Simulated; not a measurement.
## PaC, relaxed from a CuPt-type start to space group Fm-3m (read at 0.02 Å)

Level of theory: DFT, PBEsol, scalar-relativistic, collinear spin; plane waves to 420 eV with PAW datasets, Γ-centred 10×10×10 mesh, 0.05 eV Gaussian smearing. The datasets are the program's generated set soft_2.

```xyz
2
Lattice="1.7804 1.0279 2.9086 -1.7804 1.0279 2.9086 0.0000 -2.0558 2.9086" Properties=species:S:1:pos:R:3 pbc="T T T"
Pa    0.0000    0.0000    4.3629
C     0.0000    0.0000    0.0000
```

The cell came from substitution into a structure type; whether the compound takes it is for experiment to say.

Magnetic state: non-magnetic, site spin moments none.

The cell is relaxed to zero pressure at this level.

The cell has space group Fm-3m (read at 0.01 Å). In it the stress is 0.07, 0.07, 0.01, 0.00, 0.00, 0.00 GPa and the largest force component 0.000 eV/Å. Each change below starts from this cell, without further relaxation. Stress is in GPa, positive in compression, in the order xx, yy, zz, yz, xz, xy; energies are counted from the cell above and are free energies with the smearing's entropy, which match forces and stress in a metal.

Q: What happens when atom 1 (Pa) is moved by 0.20 Å along x?

A: The energy changes by 117.4 meV per cell, and the force on it along the shift is -1.194 eV/Å (−F/u = 5.97 eV/Å²). Stress: 1.88, 0.78, 1.77, -1.47, 0.00, 0.00.
| atom | Fx (eV/Å) | Fy | Fz |
| --- | --- | --- | --- |
| Pa1 | -1.194 | 0.000 | 0.000 |
| C2 | 1.194 | 0.000 | 0.000 |
In a harmonic crystal the energy would rise by −½F·u = ½ × 5.97 × 0.20² eV = 119.4 meV, which matches.

Q: What stress follows from an engineering strain of -2 % in yy, atoms carried along?

A: 2.79, 4.84, 2.59, -0.14, 0.00, 0.00 GPa; the energy changes by 10.0 meV per cell.
The change of the stress over the strain gives a clamped-atom stiffness of about 238 GPa for this component, a secant value that lies under the elastic constant in tension and over it in compression, by several per cent for each per cent of strain.
In a harmonic crystal the energy would rise by V(½Cε² − σ₀ε), with σ₀ the stress of the unstrained cell, = 9.8 meV, which matches.

These numbers lack spin–orbit coupling. The run wasn't fully tested for a lower electronic state. The starting moments died out; a magnetic state reached from other starts isn't excluded.

Time and hardware: 3 timed runs behind this (inputs of 2 atoms) needed 9 to 14 s of wall time each, on 4 threads (processor not recorded). The program was a development build.
